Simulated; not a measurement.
LuSb as a honeycomb monolayer at its r2SCAN geometry, run in a PAW code at 3 levels of theory. Values at 0 K without nuclear motion; spin polarisation is off, and the phase may be a hypothetical one.

The LDA input:
```yaml
crystal:
  lattice:
    - [4.9506979897, 0.0, 0.0]
    - [-2.4753489948, 4.2874302255, 0.0]
    - [0.0, 0.0, 24.6]
  atoms:
    - { symbol: Lu, position: [0.3333333333, 0.6666666667, 0.3333333333] }
    - { symbol: Sb, position: [0.6666666667, 0.3333333333, 0.3333333333] }
  periodic: [true, true, false]
kpoints:
  mp_grid: { grid: [6, 6, 1] }
  band_path:
    path:
      - [0.0, 0.0, 0.0]
      - [0.5, 0.0, 0.0]
      - [0.3333333333, 0.3333333333, 0.0]
      - [0.0, 0.5, 0.0]
    npoints: 1
hamiltonian:
  xc: lda
scf:
  occupations: { method: fixed }
  n_extra_bands: 4
output:
  forces: true
  stress: true
  eigenvalues: true
  write_density: true
  write_potential: true
  elf: true
  volumetric_format: npy
```

Main results, then, where recorded, the levels near the gap in eV from the Fermi energy (columns number the bands from 0), one row a point of the path (Γ, M, K, M):
```
Crystal: 2 atoms, lattice volume = 522.154 Å³
Symmetry: 12 space group operations
Space group: P-6m2 (ITA 187)
```
```
Basis set: ecut = 420 eV, 10193 PW (Γ)
k-points: 7 of 36 (time reversal used)
SCF 1 converged in 8 iterations: F = -20828.094568 eV  dr2 = 1.29e-8
Free energy (F): -20828.094568 eV
Fermi energy:    -5.075902 eV
--- 2D stress c σ (N/m, compression-positive) ---
       -1.047376       0.000000       0.000000
        0.000000      -1.047376       0.000000
        0.000000       0.000000       0.000000
  P = ½ c Tr σ = -1.0474 N/m
```
```tsv
band_17	band_18	band_19	band_20	band_21	band_22
-0.790	-0.790	-0.141	1.494	2.833	2.833
-2.074	-0.126	0.000	1.815	2.516	2.606
-1.904	-0.580	-0.079	2.072	2.106	2.282
-2.074	-0.126	0.000	1.815	2.516	2.606
```

LDA gives an indirect gap of 1.49 eV, from M to Γ; the least direct gap is 1.63 eV at Γ.

Q: In the first input these blocks are replaced (the band path and keys that only write files left aside):
```yaml
hamiltonian:
  xc: r2scan
```
What comes out?

A:
```
Basis set: ecut = 500 eV, 13163 PW (Γ)
k-points: 7 of 36 (time reversal used)
SCF 1 converged in 8 iterations: F = -21242.847973 eV  dr2 = 4.94e-9
Free energy (F): -21242.847973 eV
Fermi energy:    -5.073612 eV
--- 2D stress c σ (N/m, compression-positive) ---
       -0.031975       0.000000       0.000000
        0.000000      -0.031975       0.000000
        0.000000       0.000000       0.000000
  P = ½ c Tr σ = -0.0320 N/m
```
```tsv
band_17	band_18	band_19	band_20	band_21	band_22
-0.764	-0.764	-0.123	2.142	3.356	3.356
-1.983	-0.065	0.000	2.388	3.053	3.090
-1.773	-0.579	-0.020	2.492	2.551	2.906
-1.983	-0.065	0.000	2.388	3.053	3.090
```
With r2SCAN the valence top lies at M and the conduction bottom at Γ, 2.14 eV higher; the smallest vertical gap, at Γ, is 2.26 eV. The mean stress is close to zero (-0.03 N/m).

PBE0. Against the first input these blocks differ (the band path and keys that only write files left aside):
```yaml
hamiltonian:
  xc: pbe0
```

```
Basis set: ecut = 420 eV, 10193 PW (Γ)
k-points: 7 of 36 (time reversal used)
SCF 1 stopped early in 3 iterations: F = -21216.661685 eV  dr2 = 2.53e-4
Exchange kernel: α = 0.2500, full range, Wigner–Seitz truncation, v(0) = 24318.6535 eV·Å³, q-mesh 6×6×1
SCF 2 stopped early in 7 iterations: F = -21217.941951 eV  dr2 = 7.69e-6
hybrid outer 1: dexx = +2.647e-2 eV, tail = 4.76e-4 eV
SCF 3 converged in 5 iterations: F = -21217.941040 eV  dr2 = 4.43e-9
hybrid outer 2: dexx = +4.891e-6 eV, tail = 3.21e-7 eV, Δε = 5.38e-3 eV
SCF 4 converged in 2 iterations: F = -21217.941041 eV  dr2 = 2.03e-9
hybrid outer 3: dexx = +8.800e-9 eV, tail = 4.56e-9 eV, Δε = 1.05e-4 eV, ΔF = 7.40e-17 eV/Å
Free energy (F): -21217.941041 eV
Fermi energy:    -5.642419 eV
--- 2D stress c σ (N/m, compression-positive) ---
        0.216971       0.000000       0.000000
        0.000000       0.216971       0.000000
        0.000000       0.000000       0.000000
  P = ½ c Tr σ = 0.2170 N/m
```
```tsv
band_17	band_18	band_19	band_20	band_21	band_22
-0.856	-0.856	-0.152	3.158	4.634	4.634
-2.251	-0.055	-0.050	3.403	4.301	4.326
-2.015	-0.710	0.000	3.587	3.676	4.149
-2.251	-0.055	-0.050	3.403	4.301	4.326
```

PBE0 gives an indirect gap of 3.16 eV, from K to Γ; the least direct gap is 3.31 eV at Γ. The mean stress, +0.2 N/m, is small, and the program warns that its thresholds are loose for a hybrid's stress.

Totals of different functionals can't be compared.

Spin-orbit coupling is left out, which matters wherever the heavy atoms make up the band edges.

Wall-clock times with 2 atoms in the input: LDA single point, 4.9 s on 2 threads; PBE band structure, 9.2 s on 2 threads; r2SCAN single point, 13 s on 2 threads; r2SCAN relaxation, 13 s on one NVIDIA H100 GPU, with 2 threads; PBE relaxation, 17 s on one NVIDIA H100 GPU, with 2 threads; PBE0 single point, 57 s on one NVIDIA H100 GPU, with 2 threads. They ran on 2 threads of AMD EPYC 7R13 (Zen 3), plus one NVIDIA H100 GPU for 3 of the runs. The times give a sense of scale, and aren't a controlled comparison. The hosts were shared, so the times are rough. The program was a development build.
